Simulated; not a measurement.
Level of theory: DFT, PBE, scalar-relativistic, no spin polarisation; plane waves to 420 eV with PAW datasets, Γ-centred 6×6×6 mesh, 0.05 eV Gaussian smearing; PAW files: the program's generated set soft_2.

A crystal of composition XB12, relaxed at this level of theory, gives this pattern between 10° and 80°.

Cu Kα1 powder pattern (kinematic, no thermal factors).
```json
{"2θ (°)": "20.23", "relative intensity": "100"}
{"2θ (°)": "23.40", "relative intensity": "70"}
{"2θ (°)": "33.33", "relative intensity": "46"}
{"2θ (°)": "39.30", "relative intensity": "93"}
{"2θ (°)": "41.12", "relative intensity": "28"}
{"2θ (°)": "47.85", "relative intensity": "11"}
{"2θ (°)": "52.45", "relative intensity": "34"}
{"2θ (°)": "53.92", "relative intensity": "26"}
{"2θ (°)": "59.56", "relative intensity": "28"}
{"2θ (°)": "63.58", "relative intensity": "19"}
{"2θ (°)": "69.99", "relative intensity": "6"}
{"2θ (°)": "73.71", "relative intensity": "31"}
{"2θ (°)": "74.94", "relative intensity": "20"}
{"2θ (°)": "79.77", "relative intensity": "11"}
```

**Question.** Which lattice and cell does the pattern come from?

**Answer.** Cubic, space group Fm-3m (No. 225), a = 7.598 Å, b = 7.598 Å, c = 7.598 Å, α = 90.00°, β = 90.00°, γ = 90.00°. The line positions fix the lattice at most, not the space group, and lines under 1 % of the strongest aren't listed; this is the group of the computed cell.

A compound XB12 has these computed properties.

| Quantity | Value |
| --- | --- |
| Band gap | zero (metallic) |
| Density of states at the Fermi level | 0.15 states/(eV·atom) |
| f electrons (orthogonalised atomic orbitals) | X 0.71 |
| Formation energy from the elements (0 K, uncorrected) | -0.25 eV/atom |
| Bulk modulus (Birch–Murnaghan) | 231 GPa |
| Pressure derivative B0′ | 3.7 |

Sites: X on 4a, B on 48i.

**Question.** Which element is X?
A. Th
B. Pa
C. Ac
D. Ra

**Answer.** A. X is Th, so the compound is ThB12.

This is a trial structure made by placing the elements on a prototype's sites, so it needn't be the stable form.

Scalar-relativistic only: spin–orbit splittings of the heavy atoms' levels are missing.

Wall times with 13 atoms in the input, where recorded: PBE relaxation (5 runs), 8.6 to 16 s each; PBE single point, 13 s. They ran on 8 threads (processor not recorded). This isn't a like-for-like benchmark. The program was a development build.
